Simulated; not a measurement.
Molecular dynamics on a 2×2×1 supercell (16 atoms) of AlP (wurtzite), relaxed with r2SCAN. Forces come from PBEsol in a plane-wave code: constant energy and volume (NVE), velocities drawn at 1000 K, steps of 3 fs. Spin polarisation is off, nuclei are classical, and the run is far too short for thermal averages. The structure comes from a prototype and may be hypothetical.

```yaml
crystal:
  lattice:
    - [7.7331349526, 1.0e-10, 0.0]
    - [-3.8665674764, 6.6970913198, 0.0]
    - [0.0, 0.0, 6.3521130789]
  atoms:
    - { symbol: Al, position: [0.1666666667, 0.3333333333, 0.0001639891] }
    - { symbol: Al, position: [0.3333333333, 0.1666666667, 0.5001639891] }
    - { symbol: P, position: [0.1666666667, 0.3333333333, 0.3748360109] }
    - { symbol: P, position: [0.3333333333, 0.1666666667, 0.8748360109] }
    - { symbol: Al, position: [0.1666666667, 0.8333333333, 0.0001639891] }
    - { symbol: Al, position: [0.3333333333, 0.6666666667, 0.5001639891] }
    - { symbol: P, position: [0.1666666667, 0.8333333333, 0.3748360109] }
    - { symbol: P, position: [0.3333333333, 0.6666666667, 0.8748360109] }
    - { symbol: Al, position: [0.6666666667, 0.3333333333, 0.0001639891] }
    - { symbol: Al, position: [0.8333333333, 0.1666666667, 0.5001639891] }
    - { symbol: P, position: [0.6666666667, 0.3333333333, 0.3748360109] }
    - { symbol: P, position: [0.8333333333, 0.1666666667, 0.8748360109] }
    - { symbol: Al, position: [0.6666666667, 0.8333333333, 0.0001639891] }
    - { symbol: Al, position: [0.8333333333, 0.6666666667, 0.5001639891] }
    - { symbol: P, position: [0.6666666667, 0.8333333333, 0.3748360109] }
    - { symbol: P, position: [0.8333333333, 0.6666666667, 0.8748360109] }
kpoints:
  mp_grid: { grid: [3, 3, 2] }
hamiltonian:
  xc: pbesol
scf:
  occupations: { method: fermi_dirac, width: 0.086 }
md:
  ensemble: nve
  temperature: 1000
  timestep: 3.0
  n_steps: 40
  initial_velocities: maxwell_boltzmann
  seed: 7935
```

Run as `dft run input.yaml --threads 4 --pin off --max-ram 3686MiB --backend cpu --events-out ev --progress --plain --runs-dir out`. Wall time 99 s on 4 threads of Arm Neoverse V2, with other jobs on the host, load about 0.5 per core; peak host memory 0.73 GiB.

```
step  t (fs)  T (K)  free energy F from step 0 (meV/atom)  kinetic energy (meV/atom)  largest force (eV/Å)
   0       0   1000                                   0.0                      121.2                  0.01
   1       3    965                                   4.2                      117.0                  0.71
   2       6    868                                  16.2                      105.2                  1.48
   3       9    725                                  33.7                       87.9                  2.24
   4      12    565                                  53.4                       68.4                  2.88
   5      15    419                                  71.2                       50.8                  3.32
   6      18    316                                  83.8                       38.3                  3.47
   7      21    270                                  89.4                       32.7                  3.31
   8      24    279                                  88.2                       33.8                  2.92
   9      27    328                                  82.1                       39.8                  2.37
  10      30    398                                  73.4                       48.3                  1.80
  11      33    469                                  64.7                       56.9                  1.68
  12      36    526                                  57.9                       63.7                  1.50
  13      39    557                                  54.0                       67.5                  1.41
  14      42    560                                  53.7                       67.8                  1.56
  15      45    533                                  56.9                       64.6                  1.66
  16      48    483                                  63.1                       58.5                  1.73
  17      51    417                                  71.1                       50.6                  1.76
  18      54    348                                  79.6                       42.2                  1.77
  19      57    288                                  87.0                       34.9                  1.88
  20      60    249                                  91.8                       30.1                  1.96
  21      63    240                                  93.0                       29.0                  1.94
  22      66    264                                  90.0                       32.0                  1.94
  23      69    318                                  83.3                       38.6                  1.97
  24      72    395                                  74.0                       47.8                  1.96
  25      75    480                                  63.5                       58.1                  1.90
  26      78    559                                  53.9                       67.7                  1.79
  27      81    619                                  46.5                       75.0                  1.59
  28      84    650                                  42.7                       78.8                  1.30
  29      87    648                                  42.9                       78.6                  1.22
  30      90    615                                  47.0                       74.5                  1.44
  31      93    557                                  54.1                       67.5                  1.67
  32      96    488                                  62.6                       59.1                  2.33
  33      99    426                                  70.3                       51.6                  2.98
  34     102    391                                  74.6                       47.4                  3.45
  35     105    400                                  73.5                       48.5                  3.61
  36     108    454                                  66.9                       55.0                  3.38
  37     111    538                                  56.5                       65.2                  2.82
  38     114    628                                  45.5                       76.1                  2.05
  39     117    698                                  36.8                       84.6                  1.44
  40     120    732                                  32.6                       88.8                  1.37
```

The temperature starts at 1000 K, is lowest at step 21 (240 K, 63 fs) and ends at 732 K. The atoms start on their lattice sites with kinetic energy alone, so much of it first passes into potential energy. The conserved energy stays within 0.96 meV an atom. By the last step the atoms have moved 0.13 Å in the root mean square, the drift of the whole cell taken out, 0.20 Å at most.

Positions (Å) and forces (eV/Å) at step 40:
```
Al  -0.047   2.231   0.125    -0.304  -0.354  -0.895
Al   1.945   1.293   3.087    -0.367  -1.279   0.318
P   -0.054   2.357   2.438     0.277  -0.479   0.068
P    1.783   1.070   5.486     0.490   0.710   0.350
Al  -1.990   5.602  -0.012     0.293  -0.012   0.518
Al   0.174   4.539   3.202    -0.835   0.435   0.152
P   -1.881   5.588   2.392     0.290   0.687   0.038
P   -0.093   4.420   5.608     0.569   0.164  -0.515
Al   3.743   2.173   0.082     0.104  -0.188  -0.818
Al   5.836   1.046   3.162     0.070   0.417   0.694
P    3.945   2.243   2.418    -0.105  -0.049  -0.177
P    5.721   1.092   5.588     0.150  -0.160  -0.055
Al   1.925   5.479  -0.118     0.045   0.440   0.137
Al   3.917   4.456   3.171     0.523   0.233   0.202
P    2.086   5.596   2.284    -0.413  -0.275   0.081
P    3.928   4.396   5.551    -0.787  -0.289  -0.098
```
